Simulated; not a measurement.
Level of theory: DFT PBE, scalar-relativistic, plane waves, PAW. Settings: cutoff 420 eV, Γ-centred meshes spaced at most about 0.3 Å⁻¹ (2π included), Gaussian smearing. No spin polarisation.

All energies are static (0 K, no zero-point motion).

Two forms of Cd3HgS4 were relaxed alike.

A.

```
Cd Hg S
1.0
     4.20595    0.00000    0.00000
     0.00000    4.20595    0.00000
     0.00000    0.00000   11.86280
Cd Hg S
3 1 4
Direct
  0.00000 0.00000 0.00000
  0.50000 0.50000 0.24854
  0.50000 0.50000 0.75146
  0.00000 0.00000 0.50000
  0.50000 0.00000 0.37243
  0.00000 0.50000 0.62757
  0.50000 0.00000 0.87574
  0.00000 0.50000 0.12426
```

B.

```
Cd Hg S
1.0
    -2.97100    2.97100    5.94265
     2.97100   -2.97100    5.94265
     2.97100    2.97100   -5.94265
Cd Hg S
3 1 4
Direct
  0.50000 0.50000 0.00000
  0.25000 0.75000 0.50000
  0.75000 0.25000 0.50000
  0.00000 0.00000 0.00000
  0.62200 0.62200 0.49589
  0.12611 0.12611 0.50411
  0.87389 0.37800 0.00000
  0.37800 0.87389 0.00000
```

**Question.** Which placement of the atoms is lower in energy, and by how much?

**Answer.** They are level within the accuracy (under 1 meV/atom apart). The two share one framework of sites and differ in which element sits where. A has Cd and Hg ordered on zinc blende sites, space group P-4m2 (No. 115), 26.2 Å³/atom and a gap of 0.59 eV on its mesh; B has Cd and Hg ordered on zinc blende sites, space group I-42m (No. 121), 26.2 Å³/atom and a gap of 0.63 eV. Counting S atoms around Cd and Hg (those within 1.25 times the shortest such distance or 1.15 times the sum of covalent radii, 1.27 where that leaves under three), A and B both have Cd 4, Hg 4. In A, Cd on a site of symmetry -4m2 has 4 S at 2.57 Å; Hg has 4 S at 2.59 Å; S on its first site is surrounded by 2 Cd at 2.57 Å and 2 Hg at 2.59 Å; 2 more sites not described. In B, Cd on a site of symmetry -42m is surrounded by 4 S at 2.57 Å; around Hg lie 4 S at 2.59 Å; S has 3 Cd at 2.57 Å and 1 Hg at 2.59 Å; 1 more site not described. Both come from invented guesses. Shaken at random and relaxed again, A came back.

These runs have no spin–orbit coupling, which can matter for Hg. Kohn–Sham gaps at this level usually fall short of measured ones. The missing spin–orbit coupling can work the other way here. Cells without such a test can be saddle points.
